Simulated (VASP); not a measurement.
A run of VASP 6.6.1:

INCAR

```
PREC = Accurate
ENCUT = 600
EDIFF = 1E-6
ISMEAR = -1
SIGMA = 0.05
LREAL = False
LASPH = True
NELM = 150
ALGO = Normal
ISIF = 3
LWAVE = False
LCHARG = False
ISPIN = 2
MAGMOM = 2 0
LORBIT = 11
LMAXMIX = 4
GGA = PE
IBRION = 2
NSW = 100
EDIFFG = -0.005
```

KPOINTS

```
regular mesh
0
Gamma
  14 14 14
```

Contents of POSCAR:

```
CoP
1.0
    0.0000000000      2.2322827293      2.2322827293
    2.2322827293      0.0000000000      2.2322827293
    2.2322827293      2.2322827293      0.0000000000
Co P
1 1
Direct
    0.0000000000      0.0000000000      0.0000000000
    0.5000000000      0.5000000000      0.5000000000
```

Potentials or basis: VASP PAW PBE potentials, release 64 (Co, P).

The run is started by

```sh
$ cat potpaw_PBE.64/Co/POTCAR potpaw_PBE.64/P/POTCAR > POTCAR
$ mpirun -np 1 vasp_std > vasp.out
```

Hardware: 1 thread of Intel(R) Xeon(R) Platinum 8488C (Sapphire Rapids), on a shared host.

Task: How long does it take, and how much memory?

Result: It took 3 min on 1 thread of Intel(R) Xeon(R) Platinum 8488C (Sapphire Rapids), on a shared host, peak memory 0.22 GiB. Counts: scf iterations 49, k points 104, ion steps 7.
